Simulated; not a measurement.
Notes on BePd

```xyz
2
Lattice="2.5701 0.0000 0.0000 0.0000 2.5701 0.0000 0.0000 0.0000 3.0823" Properties=species:S:1:pos:R:3 pbc="T T T"
Be    0.0000    0.0000    0.0000
Pd    1.2851    1.2851    1.5412
```

Single point with PBE, no spin polarisation. Cutoff 420 eV, PAW datasets, 10×10×8 Γ-centred k mesh, gaussian filling (width 0.0138 eV).

**Formation energy.** -0.41 eV an atom against the elements' usual phases (free molecules for gases, crystals otherwise, with no correction for O₂ or N₂), so it is bound against them; other compounds may still compete. Relaxing would lower it.
**Forces.** The forces vanish by the symmetry of the sites.
**Stress.** The pressure is 28.8 GPa (compression positive), so with the atoms held at these fractions the cell would first expand. The principal stresses 9.4, 38.4, 38.4 GPa differ, so its shape would change too.
**At the Fermi level.** It is a metal, with about 0.38 states/eV a cell as the mean within 0.25 eV of the Fermi level.
**Charges.** Bader charges in e: Be +1.49, Pd -1.49. In the mean Be gives up most and Pd takes most.

Origin: a known structure type with other elements, at an estimated volume, so it need not be a known compound. Caveats: atoms or cell far from equilibrium.

The run behind this (2 atoms in its input) needed 15 s of wall time on one thread (processor not recorded). The program was a development build.
